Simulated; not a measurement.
As, diamond: geometry optimisation

Theory: DFT, RPBE, plane waves (420 eV) with PAW, scalar-relativistic. The PAW files were generated under PBE, with cores re-solved for the functional.

k-point mesh 9×9×9, Fermi-Dirac smearing 0.1 eV, no spin polarisation. Cell and atoms relax.

Starting structure:

```yaml
crystal:
  lattice:
    - [0.0, 2.912520124, 2.912520124]
    - [2.912520124, 0.0, 2.912520124]
    - [2.912520124, 2.912520124, 0.0]
  atoms:
    - { symbol: As, position: [0.125, 0.125, 0.125] }
    - { symbol: As, position: [0.875, 0.875, 0.875] }
hamiltonian:
  xc: rpbe
  pseudopotentials:
    kind: paw
    paw:
      As: "pseudopotentials/As.paw"
basis:
  ecutwfc: 420
  fft_grid_basis: typed
kpoints:
  mp_grid: { grid: [9, 9, 9], shift: [0, 0, 0] }
magnetization:
  spin_polarized: false
scf:
  occupations: { method: fermi_dirac, width: 0.1 }
relax:
  max_steps: 60
  f_tol: 0.01
  cell: {}
```

Problem. What cell does the relaxation end in?

Solution. Fd-3m with a = 6.184 Å; 29.55 Å³ per atom against 24.71 at the start (19.6 %).

Problem. How much energy does the relaxation gain?

Solution. 137.2 meV per atom.

Path of the relaxation (the plane waves are chosen anew near the end, which can shift the energy a little):

```csv
step,E − E(final) (meV/atom),V (Å³/atom),P (GPa),max force (eV/Å)
0,137.17,24.706,10.38,0.000
1,5.70,28.518,1.58,0.000
2,1.14,29.328,0.28,0.000
3,0.99,29.509,0.01,0.000
4,0.01,29.509,0.07,0.000
5,0.00,29.555,0.00,0.000
6,0.00,29.555,0.00,0.000
```

The RPBE relaxation behind this (2 atoms in its input) took 6.6 s of wall time on 2 threads (processor not recorded). The program was a development build.
